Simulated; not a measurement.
# Guessed and relaxed cells of Cu₂O

The guess for Cu₂O is a distorted database cell: Cu2O type (Pn-3m) distorted into a subgroup (R-3m, No. 166) (largest shift (Å) 0.29).

start.xyz

```xyz
6
Lattice="3.1230 1.8031 2.2786 -3.1230 1.8031 2.2786 0.0000 -3.6062 2.2786" Properties=species:S:1:pos:R:3 pbc="T T T"
Cu    0.0000    1.8031    2.2786
Cu    1.5615   -0.9015    2.2786
Cu   -1.5615   -0.9015    2.2786
Cu    0.0000    0.0000    0.0000
O     0.0000    0.0000    1.4403
O     0.0000    0.0000    5.3956
```

All numbers below come from DFT PBE, scalar-relativistic, plane waves, PAW. Cutoff 420 eV, Gaussian smearing, Γ-centred meshes. Cell and atoms relax first on a coarse mesh and then on a converged one. In between, the cell is made exact in the group found at 0.06 Å. The steps can't lower the symmetry of their start. Collinear spin, starting moments Cu 1.0 (×4) μB; they died out on the coarse mesh, so the last step has no spin.

end.xyz

```xyz
6
Lattice="4.2986 0.0000 0.0000 0.0000 4.2986 0.0000 0.0000 0.0000 4.2986" Properties=species:S:1:pos:R:3 pbc="T T T"
Cu    1.0746    3.2239    3.2239
Cu    3.2239    1.0746    3.2239
Cu    1.0746    1.0746    1.0746
Cu    3.2239    3.2239    1.0746
O     2.1493    2.1493    2.1493
O     0.0000    0.0000    0.0000
```

The symmetry goes from R-3m (No. 166) to Pn-3m (No. 224). The end has the cuprite type. The volume per atom grows by 3.2 %, from 12.8 to 13.2 Å³. The shortest distance goes from 1.44 Å (Cu–O) to 1.86 Å (Cu–O). The energy falls by about 0.94 eV/atom (the start's value is from the coarse mesh). The end is written in a standard setting, so origin, axes and order of atoms can differ from the start's.

For Cu₂O, the volume per atom is 13.24 Å³. The density is 5.98 g/cm³, the formation energy is −0.392 eV/atom and the gap on the 12×12×12 mesh of the 6-atom cell is 0.47 eV.

Energies over the elements count from the elements' standard structures at the same level (O₂ as a molecule), with no fitted energy shifts. Whether it is stable depends on the other phases of the system, which aren't compared here.

The last run used Gaussian smearing of 0.02 eV. The end has R-3m (No. 166) at a tolerance of 0.01 Å; the cell shown is made exact in the group found at 0.02 Å. Kohn–Sham gaps at this level usually fall short of measured ones. No Hubbard U is applied to the 3d shell of Cu. Symmetry constrained the relaxation, so the result can be a saddle point. In all, the 3 runs took 8.2 min on 1 thread of Arm Neoverse V1, on a shared host.
